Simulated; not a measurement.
The system is TaN.

```
Ta N
1.0
     0.00000    2.49114    2.49114
     2.49114    0.00000    2.49114
     2.49114    2.49114    0.00000
Ta N
1 1
Direct
  0.00000 0.00000 0.00000
  0.25000 0.25000 0.25000
```

The cell comes from a database or a generator and needn't be the stable form of this composition.

Base run:

| Item | Value |
| --- | --- |
| Program | unnamed code |
| Functional | PBE |
| Potentials or basis | built-in PAW |
| Cutoff | 420 eV |
| Density cutoff | 1680 eV |
| k mesh | 9 × 9 × 9 |
| Occupations | fermi-dirac, width 0.05 eV |
| Spin | no spin polarisation |

Its results: band gap on the k mesh none (metal or under the smearing width); pressure -25.5 GPa.

**Question.** The run is repeated on the same cell with these changes: functional from PBE to r2SCAN; cutoff from 420 eV to 500 eV; density cutoff from 1680 eV to 2000 eV. What comes out?

**Answer.** Band gap on the k mesh none (metal or under the smearing width); pressure -29.4 GPa.

Caveats: so large a pressure means that the cell lies far from this level's equilibrium, or that cutoff or potentials fall short (some runs); the pressure on the cell as given is tens of GPa (some runs); the PAW data sets come from PBE, with cores solved anew for the run's functional, which leaves a small shift of forces and pressure (some runs).

Not every run made on this cell is shown here.

Of two timed runs behind this (inputs of 2 atoms), the shorter needed 1 s of wall time and the longer 3.7 s, on 1 to 2 threads of Intel Xeon at 2.3 GHz or Intel Xeon at 2.7 GHz. Among them: PBE single point, 1 s on one thread. Launch command of the longer: `dft run input.yaml --threads 2 --pin off --max-ram 5632MiB --backend cpu --events-out ev --progress --plain --runs-dir out`. The hosts were shared, and the program was a development build.
